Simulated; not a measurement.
Zr3Si (antiAuCu3 structure)

The computed numbers are results of PBE, scalar-relativistic (no spin polarisation) in a plane-wave PAW code at 420 eV, Γ-centred 8×8×8 mesh, 0.05 eV Gaussian smearing; PAW files: the program's generated set soft_2.

```yaml
crystal:
  lattice:
    - [4.30827, 0.00000, 0.00000]
    - [0.00000, 4.30827, 0.00000]
    - [0.00000, 0.00000, 4.30827]
  atoms:
    - { symbol: Zr, position: [0.00000, 0.50000, 0.50000] }
    - { symbol: Zr, position: [0.50000, 0.50000, 0.00000] }
    - { symbol: Zr, position: [0.50000, 0.00000, 0.50000] }
    - { symbol: Si, position: [0.00000, 0.00000, 0.00000] }
```

The start was a prototype's sites filled with these elements, not a measured cell.

The run above is the reference. The same cell was run again with other input settings; several of them aren't fit for production, so the rows show the settings' effect and aren't properties of the material.

```tsv
keys changed	outcome	ΔE (meV/atom)	P (GPa)	gap on the mesh (eV)	cell moment (μB)	largest force component (eV/Å)	SCF iterations	rough core-seconds	new warnings
none (reference)	converged	0.0	0.0	metal	–	0.000	–	–	–
hamiltonian.xc: "pbe" → "rpbe"	converged	–	2.3	metal	–	0.000	6	2.9	–
kpoints.mp_grid.grid: [8, 8, 8] → [3, 3, 3]; scf.occupations.method: "gaussian" → "methfessel_paxton"; scf.occupations.width: 0.05 → 0.2; hamiltonian.dispersion: "d4"	converged	–	-2.9	metal	–	0.000	5	0.6	–
kpoints.mp_grid.grid: [8, 8, 8] → [5, 5, 5]	converged	12.9	0.1	metal	–	0.000	6	1.1	–
scf.mixing.algorithm: "msr1"; scf.mixing.beta: 0.9; scf.mixing.ndim: 8; crystal.symmetry: {"detect": false}	converged	0.0	0.0	metal	–	0.000	6	21	–
```

ΔE is the energy with the smearing extrapolated to zero. It is left out where the change alters the Hamiltonian or the spin treatment. The varied runs start from atomic densities (corrected by the program's trained start where that serves), with the default search for lower states unless a row changes it.

**Question.** What happens with these changes: accuracy: "low"; kpoints.mp_grid.shift: [0.5, 0.5, 0.5]?

**Answer.** outcome converged, ΔE (meV/atom) -2.2, P (GPa) 0.0, gap on the mesh (eV) metal, largest force component (eV/Å) 0.000, SCF iterations 6, rough core-seconds 1.3.

The pair part of a dispersion correction pulls inward (a three-body part mostly pushes out), and in metals and ionic crystals with large ions it often overbinds.

4 further runs (cut off, refused for memory, with changed atoms or starts, or in doubt) are left out.

Hardware for the timed runs behind this: 2 threads of Intel Xeon Platinum 8488C (Sapphire Rapids). The hosts were shared with other jobs. The program was a development build.
